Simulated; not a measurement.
Computed with an electronic-structure code, DFT PBE, scalar-relativistic, plane waves, PAW. All cells share a 420 eV cutoff and Γ-centred k meshes spaced about 0.3 Å⁻¹ or finer (0.25 for metals, 2π included). No spin polarisation.

A search over trial structures of GeMo₃Pt gave this relaxed cell.

```yaml
crystal:
  lattice:
    - [6.30115, 0.00000, 0.00000]
    - [-3.15057, 5.45695, 0.00000]
    - [0.00000, 0.00000, 4.91819]
  atoms:
    - { symbol: Ge, position: [0.00000, 0.00000, 0.00000] }
    - { symbol: Ge, position: [0.00000, 0.00000, 0.50000] }
    - { symbol: Mo, position: [0.20338, 0.40676, 0.25000] }
    - { symbol: Mo, position: [0.79662, 0.20338, 0.75000] }
    - { symbol: Mo, position: [0.59324, 0.79662, 0.25000] }
    - { symbol: Mo, position: [0.79662, 0.59324, 0.75000] }
    - { symbol: Mo, position: [0.20338, 0.79662, 0.25000] }
    - { symbol: Mo, position: [0.40676, 0.20338, 0.75000] }
    - { symbol: Pt, position: [0.33333, 0.66667, 0.75000] }
    - { symbol: Pt, position: [0.66667, 0.33333, 0.25000] }
```

Wave vectors count in units of this cell's reciprocal vectors.

Question: Does it survive phonon and random-displacement tests?

Answer: No. The phonons on a 1×1×2 q mesh of the computed 10-atom cell go imaginary, to 55i cm⁻¹ at q = (0.00, 0.00, 0.00). (Phonon run: 6×6×6 k mesh, Gaussian smearing of 0.10 eV.) With atoms moved at random and symmetry off, it falls by 107 meV/atom into P6_3/m (No. 176). Conventional cell: a = 6.368 Å, c = 4.713 Å. Around Ge lie 2 Ge at 2.36 Å and 6 Mo at 2.62 Å; Mo has 2 Ge at 2.62 Å, 1 Pt at 2.63 Å, 2 Mo at 2.65 Å, 2 Pt at 2.81 Å and 6 Mo at 3.24–3.32 Å; Pt is surrounded by 3 Mo at 2.63 Å and 6 Mo at 2.81 Å.

```cif
data_structure
_symmetry_space_group_name_H-M 'P6_3/m'
_symmetry_Int_Tables_number 176
_cell_length_a 6.3676
_cell_length_b 6.3676
_cell_length_c 4.7129
_cell_angle_alpha 90.000
_cell_angle_beta 90.000
_cell_angle_gamma 120.000
_cell_volume 165.49
loop_
_atom_site_label
_atom_site_type_symbol
_atom_site_symmetry_multiplicity
_atom_site_Wyckoff_symbol
_atom_site_fract_x
_atom_site_fract_y
_atom_site_fract_z
_atom_site_occupancy
Ge1 Ge 2 b 0.00000 0.00000 0.50000 1
Mo1 Mo 6 h 0.11248 0.41146 0.75000 1
Pt1 Pt 2 c 0.33333 0.66667 0.25000 1
```

These runs have no spin–orbit coupling, which can matter for Pt. Phonons of metals hang on the k mesh and the smearing.

Wall times, where recorded: PBE cell relaxation (2 runs, 10 atoms), 3.1 to 3.4 min each on one thread; PBE phonon run, 12 min on 3 threads. They ran on Intel Xeon at 2.7 GHz. Launch command of the longest: `dft run input.yaml --threads 3 --pin off --max-ram 7680MiB --backend cpu --events-out ev --progress --plain --runs-dir out`. This isn't a like-for-like benchmark. The hosts were shared with other jobs. The program was a development build.
